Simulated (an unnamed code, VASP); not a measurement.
**One calculation of ZnF2, two programs**

```xyz
12
Lattice="4.8119 0.0000 0.0000 0.0000 4.8119 0.0000 0.0000 0.0000 4.8119" Properties=species:S:1:pos:R:3 pbc="T T T"
Zn    0.0000    0.0000    0.0000
Zn    2.4060    0.0000    2.4060
Zn    2.4060    2.4060    0.0000
Zn    0.0000    2.4060    2.4060
F     1.6806    1.6806    1.6806
F     3.1313    3.1313    3.1313
F     0.7254    3.1313    4.0865
F     4.0865    1.6806    0.7254
F     4.0865    0.7254    3.1313
F     0.7254    4.0865    1.6806
F     3.1313    4.0865    0.7254
F     1.6806    0.7254    4.0865
```

Alike in both runs: functional PBE; k mesh 5 × 5 × 5; no spin polarisation.

The unnamed code relaxed the structure, and its values are those at the end. VASP's run is a single point on that final structure, the one shown.

|  | VASP | unnamed code |
| --- | --- | --- |
| version | VASP 6.6.1 | unnamed code |
| potentials or method | VASP PAW PBE potentials, release 64 (Zn, F) | scalar-relativistic, plane waves, PAW |
| plane-wave cutoff (eV) | 520 | 560 |
| occupations | gaussian, width 0.01 eV | fixed |
| valence electrons in the cell | 104 | 104 |

```csv
,VASP,unnamed code,unnamed code less VASP
gap on the k mesh at the Fermi level (eV),3.89,3.98,+0.088
least direct gap on the mesh (eV),3.89,3.98,+0.088
rms of the force components (eV/Å),0.006,0.001,-0.0052
```

Run times:

- unnamed code: 15 s of wall time on 3 threads of an Arm Neoverse V2, started by `dft run input.yaml --threads 3 --pin off --max-ram 8192MiB --backend cpu --events-out ev --progress --plain --runs-dir out`.

Each time is that of a single run on a shared host, so it is rough. The unnamed code's time covers its whole relaxation, of 5 steps. The unnamed code was a development build.
